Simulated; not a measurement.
**A single-point run on ZnIn2Te4**

One self-consistent run on ZnIn2Te4 (a structure type of another compound, with these elements put in), nothing relaxed, to see its forces and stress, its levels, and how its atoms share the electrons.

Program: the unnamed code. Level of theory: DFT, HSE06, no spin polarisation, plane waves, PAW. These are calculated values, not measurements.

## (1) The structure

The structure is tetragonal, space group I-4 (No. 82). The conventional cell has a = 6.107 Å, b = 6.107 Å, c = 12.439 Å, α = 90.00°, β = 90.00°, γ = 90.00°. In (site symmetry -4) has 4 Te at 2.66 Å as nearest neighbours. Zn (site symmetry -4) has 4 Te at 2.66 Å as nearest neighbours. Around Te (site symmetry 1) lie 1 Zn at 2.66 Å and 2 In at 2.66 Å.

Its coordinates follow in the input file.

## (2) The run

Contents of input.yaml:

```yaml
crystal:
  lattice:
    - [0.0, 6.106922, 0.0]
    - [6.106922, 0.0, 0.0]
    - [3.053461, 3.053461, -6.21944]
  atoms:
    - { symbol: In, position: [0.5, 0.5, 0.0] }
    - { symbol: Zn, position: [0.0, 0.0, 0.0] }
    - { symbol: In, position: [0.75, 0.25, 0.5] }
    - { symbol: Te, position: [0.375, 0.375, 0.75] }
    - { symbol: Te, position: [0.625, 0.125, 0.25] }
    - { symbol: Te, position: [0.875, 0.875, 0.75] }
    - { symbol: Te, position: [0.125, 0.625, 0.25] }
kpoints:
  mp_grid: { grid: [2, 2, 2], shift: [0, 0, 0] }
magnetization:
  spin_polarized: false
scf:
  occupations: { method: gaussian, width: 0.153 }
hamiltonian:
  pseudopotentials: { kind: paw }
  xc: hse06
basis:
  ecutwfc: 420
  fft_grid_basis: typed
output:
  forces: true
  stress: true
  eigenvalues: true
  bader: true
  populations: true
  elf: true
  write_potential: true
  volumetric_format: npy
  dos:
    e_range: [-12, 8]
    de: 0.05
    projected: { site_lists: { In: [In], Te: [Te], Zn: [Zn] } }
    method: { smearing: { sigma: 0.1, scheme: gaussian } }
```

What it wrote:

```text
Warning: output.stress: scf.convergence.dr2_threshold = 1e-7 eV (the SCF's general default) is looser than the 7e-10 eV advised for a printed stress (1e-10 eV for each atom of the cell: 7). What an SCF threshold leaves in a stress goes as its square root, and in the free energy as the threshold itself, and one threshold admits the most on a small cell: of the crystals measured, under no hybrid functional and no lock of the moments, on runs that ended without the residual-converged pass, on stresses that held no estimate of that error, the worst erred by over 100 MPa in a component at 1e-7 eV an atom and by under 5 at 1e-10. Set scf.convergence.dr2_threshold to 7e-10 eV or tighter. The threshold is an SCF's pass mark: one that does not reach it within its budget of iterations ends unconverged, or closes short of it on a stop that the run arms, and scf.convergence.dr2_threshold's page says what that costs each kind of run
Warning: output.stress: scf.exx.energy_threshold = 1e-6 eV is looser than the 7e-8 eV advised for a stress under a hybrid functional (1e-8 eV for each atom of the cell: 7). Every SCF of the exchange loop can meet its threshold on dr2 while the loop round them stops early: no threshold on dr2 bounds what that leaves in the stress. Set scf.exx.energy_threshold to 7e-8 eV or tighter. The threshold is the loop's pass mark: a loop that does not reach it within its budget of cycles ends unconverged, and scf.exx.energy_threshold's page has the law
Warning: RAYON_NUM_THREADS=2 ignored (pool sized by the plan → 2); use --threads N
Engine: dft, x86_64-unknown-linux-gnu
Pseudopotentials: kind: paw
Pseudopotential: In, paw, valence charge 13, recommended cutoff 420 eV (normal), In.paw
Pseudopotential: Zn, paw, valence charge 12, recommended cutoff 420 eV (normal), Zn.paw
Pseudopotential: Te, paw, valence charge 16, recommended cutoff 420 eV (normal), Te.paw
Functional definition: HSE06
  parameter a = 0.25
  parameter omega = 0.11/bohr
  exchange = pbe_x - a*pbe_x_sr(omega) + a*exact_x_sr(omega)
  correlation = pbe_c
Crystal: 7 atoms, lattice volume = 231.951 Å³
Basis set: ecut = 420 eV, 4549 PW (Γ), exchange–correlation on 90×90×108 points (8 copies of the dense FFT grid, shifted against one another)
Bands: 62, of which v1, the nominal top of the filled ones, is band 51 counted from 1 (50 counted from 0)
Symmetry: 4 space group operations
Space group: I-4 (ITA 82), of the structure as read, at distance tolerance 6.1e-5 Å
k-points: 4 of 8
Non-local potential: In, projectors of the file, l = 0: 2, l = 1: 2, l = 2: 2, l = 3: 2
Non-local potential: Zn, projectors of the file, l = 0: 2, l = 1: 2, l = 2: 3, l = 3: 1
Non-local potential: Te, projectors of the file, l = 0: 2, l = 1: 2, l = 2: 2, l = 3: 2
PAW form: soft (Blöchl's): semilocal exchange-correlation on the pseudo side does not see the compensation charge
PAW frozen core: In, regenerated for the run's functional, and the local potential with it (the file was generated under x = pbe(κ = 0.804, μ = 0.2195149727645171), c = pbe(β = 0.06672455060314922))
PAW frozen core: Zn, regenerated for the run's functional, and the local potential with it (the file was generated under x = pbe(κ = 0.804, μ = 0.2195149727645171), c = pbe(β = 0.06672455060314922))
PAW frozen core: Te, regenerated for the run's functional, and the local potential with it (the file was generated under x = pbe(κ = 0.804, μ = 0.2195149727645171), c = pbe(β = 0.06672455060314922))
PAW one-centre angular grid: In, 590 points (default); XC on 64 Gauss nodes
PAW one-centre angular grid: Zn, 590 points (default); XC on 64 Gauss nodes
PAW one-centre angular grid: Te, 590 points (default); XC on 64 Gauss nodes
Initial density: superposition of atomic densities (neutral atoms: chi_scale 0, normalization atom), corrected by the library's trained network
Initial wavefunctions: pseudopotential atomic-orbital guess
Functional: x = pbe(κ = 0.804, μ = 0.2195149727645171), c = pbe(β = 0.06672455060314922), warm-up for x = pbe(κ = 0.804, μ = 0.2195149727645171) + 0.25 (exact − pbe) at short range (hse, ω = 0.20786987370883472 Å⁻¹), c = pbe(β = 0.06672455060314922); HSE06 as pw.x's `hse` composes it (authors' and Libxc's form: `xc: wpbeh`)
SCF iter   1: F=—  HF=-42435.963954 eV  |F-HF|=—  |Δ(HF+E_count)|=         —  Δρ=1.19e-3  dr2=2.20e-3  ethr=1.77e-3  ⟨swp⟩=12.5  Hψ=1088  notcnv=0
preconditioner: auto → none  [insulator: Δε(μ)=1.213 eV  Ē_g=12.499 eV  σ=0.153 eV  W_gap=1.00  n_scr=60 (ndim 8)  ℏωp=19.2 eV  f_vac=0.104  D(μ)=0.00/eV (n_scr^D=0)]
SCF iter   2: F=—  HF=-42435.966269 eV  |F-HF|=—  |Δ(HF+E_count)|=   2.31e-3  Δρ=4.90e-4  dr2=4.82e-4  ethr=2.16e-6  ⟨swp⟩=4.8  Hψ=791  notcnv=0  defer=1
SCF iter   3: F=-42435.966342 eV  HF=-42435.966258 eV  |F-HF|=8.45e-5  |Δ(HF+E_count)|=   1.11e-5  Δρ=2.36e-4  dr2=7.29e-5  ethr=4.73e-7  ⟨swp⟩=4.2  Hψ=543  notcnv=0  defer=1
SCF 1 stopped early in 3 iterations: F = -42435.966342 eV  dr2 = 7.29e-5
Initial density: handed on by an earlier stage of this run
Initial wavefunctions: those handed on with the density
Functional: x = pbe(κ = 0.804, μ = 0.2195149727645171) + 0.25 (exact − pbe) at short range (hse, ω = 0.20786987370883472 Å⁻¹), c = pbe(β = 0.06672455060314922); HSE06 as pw.x's `hse` composes it (authors' and Libxc's form: `xc: wpbeh`)
Exchange kernel: α = 0.2500, screened, ω = 0.2079 Å⁻¹, Wigner–Seitz truncation, v(0) = 992.0421 eV·Å³, q-mesh 2×2×2, nearest image of the exchange supercell L = 12.21 Å, pair-density grid 40×40×45, without the augmentation charges, whose exchange is taken in its separable form by FFT convolution over the k-point mesh (the finest that the files' search goes to), smooth part of the exact exchange by density-matrix convolution
Frozen-core exchange: fock
SCF iter   1: F=—  HF=-42462.326708 eV  |F-HF|=—  |Δ(HF+E_count)|=         —  Δρ=9.94e-3  dr2=1.24e-1  ethr=7.15e-7  ⟨swp⟩=12.5  Hψ=1328  notcnv=0
preconditioner: auto → none  [insulator: Δε(μ)=2.037 eV  Ē_g=14.461 eV  σ=0.153 eV  W_gap=1.00  n_scr=60 (ndim 8)  ℏωp=19.2 eV  f_vac=0.105  D(μ)=0.00/eV (n_scr^D=0)]
SCF iter   2: F=—  HF=-42462.294057 eV  |F-HF|=—  |Δ(HF+E_count)|=   3.27e-2  Δρ=1.93e-3  dr2=1.32e-2  ethr=7.15e-7  ⟨swp⟩=5.5  Hψ=963  notcnv=0
SCF iter   3: F=—  HF=-42462.311827 eV  |F-HF|=—  |Δ(HF+E_count)|=   1.78e-2  Δρ=2.50e-3  dr2=7.41e-3  ethr=7.15e-7  ⟨swp⟩=5.0  Hψ=841  notcnv=0
SCF iter   4: F=—  HF=-42462.310875 eV  |F-HF|=—  |Δ(HF+E_count)|=   9.52e-4  Δρ=9.33e-4  dr2=9.94e-4  ethr=7.15e-7  ⟨swp⟩=4.0  Hψ=592  notcnv=0
SCF iter   5: F=—  HF=-42462.312191 eV  |F-HF|=—  |Δ(HF+E_count)|=   1.32e-3  Δρ=4.20e-4  dr2=2.29e-4  ethr=7.15e-7  ⟨swp⟩=4.0  Hψ=519  notcnv=0
iter 6 solved again at ethr=3.17e-9 eV; its pass at ethr=2.16e-7 eV (dr2=3.23e-6 eV) is discarded
SCF iter   6: F=-42462.312089 eV  HF=-42462.312093 eV  |F-HF|=4.19e-6  |Δ(HF+E_count)|=   9.80e-5  Δρ=3.48e-5  dr2=5.90e-6  ethr=3.17e-9  ⟨swp⟩=5.8  Hψ=1349  notcnv=0  defer=3
eigensolver tolerance schedule calibrated: the retry pair's looser diagonalisation under-reported the residual by θ = 0.33 (0.18/decade); ethr = c·dr2/N_el runs at the constant in force after the calibration composes with the one it found (an armed cap, an earlier calibration), c = 3.2e-2
SCF 2 stopped early in 6 iterations: F = -42462.312089 eV  dr2 = 5.90e-6
  Residual-converged pass: ⟨swp⟩=4.0  Hψ=640  notcnv=0  max |occ|·‖R‖ = 6.0e-6 eV (tolerance 6.7e-6 eV)  dr2=5.93e-6  dr2_onsite=3.33e-7  max |Δocc| = 1.3e-27
hybrid outer 1: dexx = +2.823e-2 eV, tail = 2.51e-4 eV
Exchange kernel: α = 0.2500, screened, ω = 0.2079 Å⁻¹, Wigner–Seitz truncation, v(0) = 992.0421 eV·Å³, q-mesh 2×2×2, nearest image of the exchange supercell L = 12.21 Å, pair-density grid 40×40×45, without the augmentation charges, whose exchange is taken in its separable form by FFT convolution over the k-point mesh (the finest that the files' search goes to), smooth part of the exact exchange by density-matrix convolution
Frozen-core exchange: fock
SCF iter   1: F=—  HF=-42462.311660 eV  |F-HF|=—  |Δ(HF+E_count)|=         —  Δρ=5.26e-5  dr2=5.71e-6  ethr=1.23e-6  ⟨swp⟩=7.0  Hψ=538  notcnv=0
preconditioner: auto → none  [insulator: Δε(μ)=2.077 eV  Ē_g=14.382 eV  σ=0.153 eV  W_gap=1.00  n_scr=60 (ndim 8)  ℏωp=19.2 eV  f_vac=0.107  D(μ)=0.00/eV (n_scr^D=0)]
SCF iter   2: F=—  HF=-42462.311663 eV  |F-HF|=—  |Δ(HF+E_count)|=   3.11e-6  Δρ=1.90e-5  dr2=1.42e-6  ethr=1.62e-9  ⟨swp⟩=5.0  Hψ=906  notcnv=0
SCF iter   3: F=—  HF=-42462.311663 eV  |F-HF|=—  |Δ(HF+E_count)|=   3.40e-7  Δρ=7.17e-6  dr2=1.47e-7  ethr=3.80e-10  ⟨swp⟩=4.0  Hψ=573  notcnv=0
SCF iter   4: F=—  HF=-42462.311663 eV  |F-HF|=—  |Δ(HF+E_count)|=   4.19e-7  Δρ=4.27e-6  dr2=3.69e-8  ethr=3.30e-11  ⟨swp⟩=5.5  Hψ=817  notcnv=0  defer=5
SCF iter   5: F=—  HF=-42462.311663 eV  |F-HF|=—  |Δ(HF+E_count)|=   1.18e-8  Δρ=1.11e-6  dr2=5.29e-9  ethr=1.10e-11  ⟨swp⟩=4.0  Hψ=676  notcnv=0
SCF iter   6: F=—  HF=-42462.311663 eV  |F-HF|=—  |Δ(HF+E_count)|=  7.71e-10  Δρ=4.85e-7  dr2=2.76e-9  ethr=1.18e-12 (applied; sched 1.17e-12)  ⟨swp⟩=4.0  Hψ=660  notcnv=0
SCF iter   7: F=-42462.311663 eV  HF=-42462.311663 eV  |F-HF|=4.66e-10  |Δ(HF+E_count)|=   2.15e-8  Δρ=3.23e-7  dr2=6.28e-10  ethr=1.03e-12 (applied; sched 1.00e-12)  ⟨swp⟩=4.0  Hψ=575  notcnv=0
SCF 3 converged in 7 iterations: F = -42462.311663 eV  dr2 = 6.28e-10
  Residual-converged pass: ⟨swp⟩=3.0  Hψ=512  notcnv=0  max |occ|·‖R‖ = 7.5e-7 eV (tolerance 8.3e-7 eV)  dr2=6.29e-10  dr2_onsite=5.73e-11  max |Δocc| = 1.6e-30
hybrid outer 2: dexx = +2.207e-6 eV, tail = 4.53e-8 eV, Δε = 3.41e-3 eV (about 8.74e-5 eV left of the loop's levels), ΔF = 3.37e-3 eV/Å (tail 6.51e-4)
hybrid SCF converged: 2 outer / 13 inner (+3 warm-up), last move |dexx| = 2.21e-6 eV, tail = 4.53e-8 eV
Stability not checked: this state was not tested for a lower state beside it, because the functional holds exact exchange (a hybrid, or Hartree-Fock), whose exchange loop this test does not read (fock_operator; see scf.lower_state_search)
Free energy (F): -42462.311662 eV
Frozen-core exchange: fock
Harris-Foulkes:  -42462.311662 eV  (|F-HF|=4.66e-10)
Internal energy: -42462.311662 eV  (E = F + TS)
E sigma→0 (E₀):  -42462.311662 eV
Fermi energy:    7.465799 eV
--- Per-component energies (eV) ---
  E_band       = -1451.685100
  E_kinetic    = 1346.598654
  E_local      = -10756.277870  (includes V_loc(G=0)·N_el)
  E_nonlocal   = 109.634923
  E_hartree    = 5637.213038
  E_xc         = -852.616049
  E_vxc        = -537.409024  (∫ρ·V_xc dr)
  E_exx        = -288.297439  (= α·E_x^exact, valence–valence)
  E_paw        = -28750.161939  (= ΣΔE_a)
  E_vpaw       = -2312.063243  (= ΣTr[D̂ρ^β])
  E_aug_tail   = -0.001054  (compensation charges beyond the density's cutoff)
  E_ewald      = -8909.344212
  E_core_change = 0.940287  (= ΣΔE_core)
  E_smearing   = -0.000000  (= −TS)
  E_closure    = -0.000001  (closes the sum)
  Σ components = -42462.311662   (vs F -42462.311662, Δ=-7.28e-12)
--- Forces (eV/Å), atoms counted from 1 ---
  atom   1  In     0.00000000    -0.00000000     0.00000000
  atom   2  Zn     0.00000000    -0.00000000    -0.00000000
  atom   3  In     0.00000000    -0.00000000    -0.00000000
  atom   4  Te     0.20026253    -1.50056615     0.22853722
  atom   5  Te    -1.50056615    -0.20026253    -0.22853722
  atom   6  Te    -0.20026253     1.50056615     0.22853722
  atom   7  Te     1.50056615     0.20026253    -0.22853722
  max |Σ_I F_I| component: 2.78e-17 eV/Å
--- Stress (GPa, compression-positive) ---
        6.273958       0.000000      -0.000000
       -0.000000       6.273958      -0.000000
       -0.000000      -0.000000       5.424671
  P = ⅓ Tr σ = 5.9909 GPa (59.909 kbar)
--- Band table (eV) ---
  k-point 0: bands = ["-32.0320", "-32.0315", "-32.0307", "-32.0307", "-32.0255", "-32.0252", "-32.0248", "-32.0248", "-31.9247", "-31.9245", "-31.9240", "-31.9240", "-31.8895", "-31.8895", "-31.8890", "-31.8890", "-31.8682", "-31.8681", "-31.8675", "-31.8675", "-10.0327", "-10.0327", "-10.0148", "-9.9127", "-9.8918", "-9.8918", "-9.8192", "-9.8017", "-9.7937", "-9.7527", "-6.5620", "-4.7896", "-4.7163", "-4.7163", "-2.2084", "-2.1803", "-2.1596", "-2.1584", "-2.1584", "-0.4243", "0.7249", "2.9940", "3.1990", "3.1990", "3.3204", "3.5105", "4.5133", "4.5133", "6.3114", "6.4234", "6.4234", "8.5004", "9.4362", "9.9180", "11.2831", "11.2831", "11.4823", "11.6783", "11.8647", "11.8647", "13.1623", "13.2061"]
  k-point 1: bands = ["-32.0320", "-32.0316", "-32.0307", "-32.0307", "-32.0256", "-32.0249", "-32.0248", "-32.0248", "-31.9247", "-31.9245", "-31.9240", "-31.9240", "-31.8898", "-31.8892", "-31.8890", "-31.8890", "-31.8688", "-31.8676", "-31.8675", "-31.8675", "-10.0388", "-10.0388", "-9.9713", "-9.9630", "-9.8839", "-9.8839", "-9.8225", "-9.8032", "-9.7917", "-9.7504", "-5.9125", "-5.7481", "-4.7374", "-4.7374", "-2.2537", "-2.1991", "-2.1777", "-2.1718", "-2.1718", "0.2375", "0.9142", "2.7305", "3.6304", "3.6771", "3.6771", "4.4854", "4.5091", "4.7527", "4.7527", "5.6545", "5.6545", "9.1295", "9.2386", "9.4336", "9.4336", "9.9324", "10.2175", "11.2846", "12.5512", "13.7757", "13.7757", "14.3494"]
  k-point 2: bands = ["-32.0315", "-32.0313", "-32.0311", "-32.0310", "-32.0253", "-32.0250", "-32.0250", "-32.0248", "-31.9244", "-31.9243", "-31.9243", "-31.9242", "-31.8895", "-31.8893", "-31.8892", "-31.8890", "-31.8681", "-31.8679", "-31.8677", "-31.8675", "-10.0388", "-10.0245", "-10.0007", "-9.9332", "-9.9059", "-9.8878", "-9.8184", "-9.7994", "-9.7928", "-9.7519", "-5.9425", "-5.4246", "-4.9127", "-4.8294", "-2.2692", "-2.2004", "-2.1878", "-2.1744", "-2.1588", "0.1546", "1.4912", "2.2222", "2.8117", "3.2026", "3.8608", "4.1001", "4.2686", "4.8220", "5.1625", "5.4232", "5.7302", "9.9430", "10.3453", "10.5251", "11.2016", "11.6087", "11.9058", "12.3246", "12.4872", "12.5821", "13.0104", "13.2837"]
  k-point 3: bands = ["-32.0316", "-32.0312", "-32.0311", "-32.0310", "-32.0254", "-32.0251", "-32.0250", "-32.0247", "-31.9245", "-31.9244", "-31.9242", "-31.9241", "-31.8896", "-31.8894", "-31.8891", "-31.8889", "-31.8681", "-31.8678", "-31.8677", "-31.8677", "-10.0359", "-10.0214", "-9.9910", "-9.9465", "-9.9136", "-9.8955", "-9.8160", "-9.7955", "-9.7930", "-9.7524", "-5.5335", "-5.5221", "-5.0724", "-4.9378", "-2.2355", "-2.1973", "-2.1869", "-2.1760", "-2.1703", "0.2728", "0.4412", "1.4092", "2.9384", "3.4121", "3.8224", "4.9295", "5.0791", "5.1982", "5.5850", "6.0063", "6.0674", "8.6648", "9.4179", "10.0949", "11.7625", "11.8006", "11.9846", "12.1631", "12.5989", "12.6136", "12.9579", "13.6113"]
--- Löwdin populations: 7 sites ---
  site symbol       q [e]
     0     In     12.8468
     1     Zn     10.8071
     2     In     12.8612
     3     Te     16.2690
     4     Te     16.2690
     5     Te     16.2690
     6     Te     16.2690
  spilling = 0.004010 (of n_electrons = 102.000000)
--- Bader charges: 7 sites ---
  site symbol  charge [e]  shift [e]
     0     In      0.8627     0.0031
     1     Zn      0.6596     0.0024
     2     In      0.8502     0.0031
     3     Te     -0.5931     0.0022
     4     Te     -0.5931     0.0022
     5     Te     -0.5931     0.0022
     6     Te     -0.5931     0.0022
  estimated error of the sums over rays = 5.0e-4 e
```

Run time: 80 s. Hardware: 2 threads of an x86-64 CPU, shared host; peak memory 1.7 GiB.

## (3) How far from equilibrium

Sizes of the largest forces and where they point against the nearest neighbour:

| atom | force (eV/Å) | nearest | distance (Å) | direction |
| --- | --- | --- | --- | --- |
| Te5 | 1.531 | In1 | 2.66 | (others are as near) |
| Te7 | 1.531 | In3 | 2.66 | (others are as near) |
| Te4 | 1.531 | Zn2 | 2.66 | (others are as near) |
| Te6 | 1.531 | In1 | 2.66 | (others are as near) |

Diagonalising the stress gives 5.42, 6.27, 6.27 GPa, so P = 5.99 GPa (positive in compression).

## (4) Total and projected density of states

States per cell by energy window, from dos.tsv and pdos.tsv (Gaussian smearing of 0.1 eV; eV from the Fermi level):

| from | to | total | In s | In p | Te s | Te p |
| --- | --- | --- | --- | --- | --- | --- |
| -8.0 | -7.0 | 2.24 | 0.80 | 0.11 | 0.11 | 1.10 |
| -7.0 | -6.0 | 1.33 | 0.29 | 0.07 | 0.10 | 0.69 |
| -6.0 | -5.0 | 1.92 | 0.25 | 0.11 | 0.20 | 1.03 |
| -5.0 | -4.0 | 4.11 | 0.05 | 0.94 | 0.10 | 2.85 |
| -4.0 | -3.0 | 4.81 | 0.03 | 0.84 | 0.10 | 3.71 |
| -3.0 | -2.0 | 5.43 | 0.02 | 0.36 | 0.08 | 4.77 |
| -2.0 | -1.0 | 3.93 | 0.01 | 0.12 | 0.05 | 3.65 |
| -1.0 | 0.0 | 0.21 | 0.00 | 0.00 | 0.00 | 0.20 |
| 0.0 | 1.0 | 0.05 | 0.02 | 0.00 | 0.01 | 0.01 |
| 1.0 | 2.0 | 1.92 | 0.45 | 0.42 | 0.20 | 0.47 |
| 2.0 | 3.0 | 3.81 | 0.81 | 0.82 | 0.27 | 1.12 |
| 3.0 | 4.0 | 2.79 | 0.15 | 1.01 | 0.19 | 0.67 |
| 4.0 | 5.0 | 6.19 | 0.10 | 2.28 | 0.23 | 1.05 |

## (5) Charges

By element, from the tables in the log (a charge is positive for electrons lost): Löwdin charges also hold the electrons that the projection spills.

| element | atoms | Bader charge (e) | Bader volume (Å³) | Löwdin charge (e) |
| --- | --- | --- | --- | --- |
| In | 2 | +0.85 to +0.86 | 21.4 to 21.6 | +0.14 to +0.15 |
| Zn | 1 | +0.66 | 16.8 | +1.19 |
| Te | 4 | -0.59 | 43.0 | -0.27 |

Löwdin charges rest on a small set of atomic orbitals that misses 0.4 % of the electrons, so they need not add up to the cell's charge and can differ from Bader's even in sign.

## (6) Real-space fields

Maps in the plane spanned by a and b at height 0.000 along c (axes of the input's cell), one cell: a runs left to right (19 points from zero), b bottom to top (19 points), 90° apart. Inside the augmentation spheres the fields are the smooth ones.

Valence density. Ten steps from '0' (0.01 e/Å³) to '9' (46.40 e/Å³), finer at the low end (step k begins (100^(k/10) - 1)/99 of the way up):
```
7520000000000000025
3210000000000000012
1000000000000000000
0000000000000000000
0000000000000000000
0000000000000000000
0000000112211000000
0000000135531000000
0000000256652000000
0000000256652000000
0000000135531000000
0000000112211000000
0000000000000000000
0000000000000000000
0000000000000000000
1000000000000000000
3210000000000000012
7520000000000000025
9731000000000000137
```

ELF. Ten even steps from '0' (0.00) to '9' (0.57):
```
0022321000001343220
1233542100024676332
2236764210136898632
3368986422258999753
2479998643358998642
1368998533336886421
0146886344443564210
0023553431134342100
0001233410014332000
0000233410014332100
0001243431134355320
0012465344443688641
1124688633335899863
2246899853346899974
3357999852224689863
2236898631012467632
1233676420001245332
0022343100000123220
0012321000000123210
```

Atoms within 0.2 Å of the plane, in fractions of a and b: In at (0.50, 0.50), Zn at (0.00, 0.00).

At the density minimum on some short contacts:

| contact | length (Å) | minimum at (fraction) | density (e/Å³) | ELF |
| --- | --- | --- | --- | --- |
| Zn2–Te4 | 2.661 | 0.42 | 0.355 | 0.35 |
| In1–Te4 | 2.661 | 0.45 | 0.453 | 0.39 |

```
fraction  Zn2–Te4  In1–Te4
     0.2     3.25     4.39
     0.3    0.715     1.28
     0.4    0.366     0.51
     0.5    0.403    0.468
     0.6    0.606    0.636
     0.7     1.24     1.24
     0.8     5.54     5.55
```

(Smooth valence density in e/Å³ at fractions of each contact.)

## (7) Outcome

```
                                      quantity                                    value
                                 largest force                         1.531 eV/Å on Te
                                      pressure                                  6.0 GPa
formation energy (elements from separate runs)                            -0.38 eV/atom
                                    gap (mesh)                          2.08 eV, direct
                                 Bader charges  In +0.85 to +0.86, Zn +0.66, Te -0.59 e
```

**Reading.** It is gapped: 2.08 eV, direct at the points sampled. Spin-orbit coupling is left out, and with elements this heavy it can move the gap by tenths of an eV. Against the elements' reference phases (In body-centred tetragonal, Zn hcp, Te trigonal tellurium; separate runs with the same functional) the formation energy is -0.38 eV per atom, so it holds against falling apart into elements. With forces up to 1.53 eV/Å (on Te), a relaxation would move the atoms. By Bader's partition In gives up most (+0.86 e) and Te takes most (-0.59 e).

Limits of this run: hybrid functional on a coarse k mesh, so gap or metal on the mesh may not be true; the exchange threshold is loose for a stress; the SCF threshold is loose for a stress.
